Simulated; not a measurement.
# A series in volume per atom on ScF3

All results are calculated. Plane-wave density functional theory, PAW datasets, Gaussian smearing 0.05 eV: one cell in which all forces lie under 0.002 eV/angstrom; stress (xx yy zz yz xz xy) and pressure positive in compression; site moments are of spin alone; formation energy from the elements run alike, uncorrected.

Cell of the first row (space group Pm-3m, No. 221):
```
CELL_PARAMETERS angstrom
3.97590 0.00000 0.00000
0.00000 3.97590 0.00000
0.00000 0.00000 3.97590
ATOMIC_POSITIONS crystal
Sc 0.00000 0.00000 0.00000
F 0.50000 0.00000 0.00000
F 0.00000 0.00000 0.50000
F 0.00000 0.50000 0.00000
```

Settings of every row: paw set soft_2; functional r2SCAN; spin treatment none; moment partition spheres; spin axis none; wave cutoff 500 eV; k mesh 6x6x6; SCF start atoms; lower state search light; symmetry use detected.

Atom first moment, atom hubbard u: 0 on all atoms.

| row | volume per atom (Å³) | pressure (GPa) | energy above relaxed cell (meV per atom) | formation energy (eV per atom) |
| --- | --- | --- | --- | --- |
| 1 | 15.713 | 4.39 | 8.62 | -4.2573 |
| 2 | 16.04 | 2.08 | 2.07 | -4.2639 |
| 3 | 16.367 | 0.00 | 0 | -4.2659 |
| 4 | 16.516 | ? | ? | ? |
| 5 | 16.695 | -1.87 | 1.94 | -4.264 |
| 6 | 16.769 | -2.26 | 2.88 | -4.2631 |
| 7 | 17.022 | -3.54 | 7.48 | -4.2585 |
| 8 | 17.513 | -5.74 | 21.81 | -4.2441 |

Question: what pressure and energy above relaxed cell should row 4 give?

Worked fit of pressure. Take u = (V_r/V)^(2/3) − 1 with V_r = 16.695 Å³ an atom, which is twice the finite (Eulerian) strain; such expansions in the strain, on which the Birch-Murnaghan equation of state is built, carry the rest volume and the bulk modulus. The shown rows have u = 0.04124, 0.02704, 0.01332, 0, -0.00294, -0.01285, -0.03139. Least squares give pressure = −1.869 + 135.53 × u + 392.1 × u² GPa; a straight line predicts inner rows, each left out in turn, worse (root mean square 0.17 against 0.0057 GPa). The rows lie off it by 0.00, 0.00, -0.01, 0.00, 0.00, 0.01, 0.00. The pressure vanishes at u = 0.0133, or V = 16.37 Å³ an atom, and there the bulk modulus at fixed shape and fractions is B = −V dP/dV = (2/3)(1 + u) dP/du = 98.6 GPa. The withheld row has u = 0.00721, so the fit gives −1.869 + 135.53 × (0.00721) + 392.1 × (0.00721)² = -0.87 GPa.

The calculation gave -0.87 GPa. The fit meets it to the printed digit.

Worked fit of energy above relaxed cell. Take u = (V_r/V)^(2/3) − 1 with V_r = 16.695 Å³ an atom, which is twice the finite (Eulerian) strain; such expansions in the strain, on which the Birch-Murnaghan equation of state is built, carry the rest volume and the bulk modulus. The shown rows have u = 0.04124, 0.02704, 0.01332, 0, -0.00294, -0.01285, -0.03139. Least squares give energy above relaxed cell = 1.934 − 291.54 × u + 10933.4 × u² + 1602 × u³ meV per atom; a parabola predicts inner rows, each left out in turn, worse (root mean square 0.022 against 0.0098 meV per atom). The rows lie off it by 0.00, -0.01, 0.01, 0.01, -0.01, 0.00, 0.00. Its lowest point lies at u = 0.0133, or V = 16.37 Å³ an atom, and the curvature there gives the bulk modulus at fixed shape and fractions, B = (4/9)(1 + u)² E″(u)/V = 98.2 GPa. The withheld row has u = 0.00721, so the fit gives 1.934 − 291.54 × (0.00721) + 10933.4 × (0.00721)² + 1602 × (0.00721)³ = 0.40 meV per atom.

The calculation gave 0.38 meV per atom. The fit lies 0.02 meV per atom (5.3 % of the value, 0.092 % of the column's range) above it; its largest miss of a shown row is 0.01 meV per atom.

The other values of row 4: formation energy -4.2656 eV per atom.

Time and hardware: 8 timed runs behind this (r2SCAN single point; inputs of 4 atoms) needed 0.54 to 0.71 s of wall time each (median 0.58 s), on 4 threads of AMD EPYC 9R45 (Zen 5). Launch command: `dft run input.yaml --threads 4 --pin off --max-ram 7168MiB --backend cpu --events-out ev --progress --plain --runs-dir out`. The hosts were shared, and the program was a development build.
